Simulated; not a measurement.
## ³⁷Cl nuclear quadrupole resonance in SnCl4

Cell: a computed structure from the Materials Project (it need not be an observed phase), ions relaxed with PBE at fixed cell.

```cif
data_SnCl4
_symmetry_space_group_name_H-M 'P2_1/c'
_symmetry_Int_Tables_number 14
_cell_length_a 9.9677
_cell_length_b 6.7874
_cell_length_c 10.0888
_cell_angle_alpha 90.000
_cell_angle_beta 102.991
_cell_angle_gamma 90.000
loop_
_atom_site_label
_atom_site_type_symbol
_atom_site_symmetry_multiplicity
_atom_site_Wyckoff_symbol
_atom_site_fract_x
_atom_site_fract_y
_atom_site_fract_z
Sn Sn 4 e 0.2521 0.9223 0.1313
Cl5 Cl 4 e 0.3083 0.0838 0.9491
Cl9 Cl 4 e 0.4396 0.5744 0.8149
Cl13 Cl 4 e 0.1881 0.8992 0.5716
Cl17 Cl 4 e 0.0704 0.4157 0.6927
```

One atom of each set is listed.

All values are calculated (DFT, r2SCAN, plane waves and PAW, scalar-relativistic, 500 eV cutoff, Γ-centred 3×4×3 k-points, Fermi–Dirac smearing 0.02 eV), not measured.

³⁷Cl: I = 3/2, Q = -63.93 mb (year-2017 value). Static lattice, zero field.

(1) At which frequencies do the ³⁷Cl NQR lines lie?

(2) And for ³⁵Cl (I = 3/2, Q = -81.12 mb) on Cl13?

Answers

(1) For I = 3/2 there is one line, ν = (|C_Q|/2)(1 + η²/3)^½.

```tsv
site	atoms	V_zz (10²¹ V/m²)	C_Q (MHz)	η	line frequencies (MHz)
Cl5	4	25.1	-38.8	0.03	19.4
Cl9	4	24.9	-38.5	0.01	19.3
Cl13	4	25.1	-38.9	0.01	19.4
Cl17	4	24.6	-38.0	0.02	19.0
```

(2) C_Q scales with Q to -49.3 MHz, with lines at 24.7 MHz.

At Cl5, Cl9, Cl13 and Cl17 V_zz points along its bond to Sn (within 1°) in each case.

The largest force is 0.3 eV/Å, so the atoms aren't at the calculated equilibrium and relaxing them would move these values. Without spin–orbit coupling (the program notes it for Sn) the gradients can shift by some per cent, and by up to a factor of two, as the program warns.

Time and hardware: the run behind this (20 atoms in its input) took 3.4 min of wall time on one thread of Arm Neoverse V1. The command was `dft run input.yaml --threads 1 --pin off --max-ram 3072MiB --backend cpu --events-out ev --progress --plain --runs-dir out`. The host was shared, so the time is rough. The program was a development build.
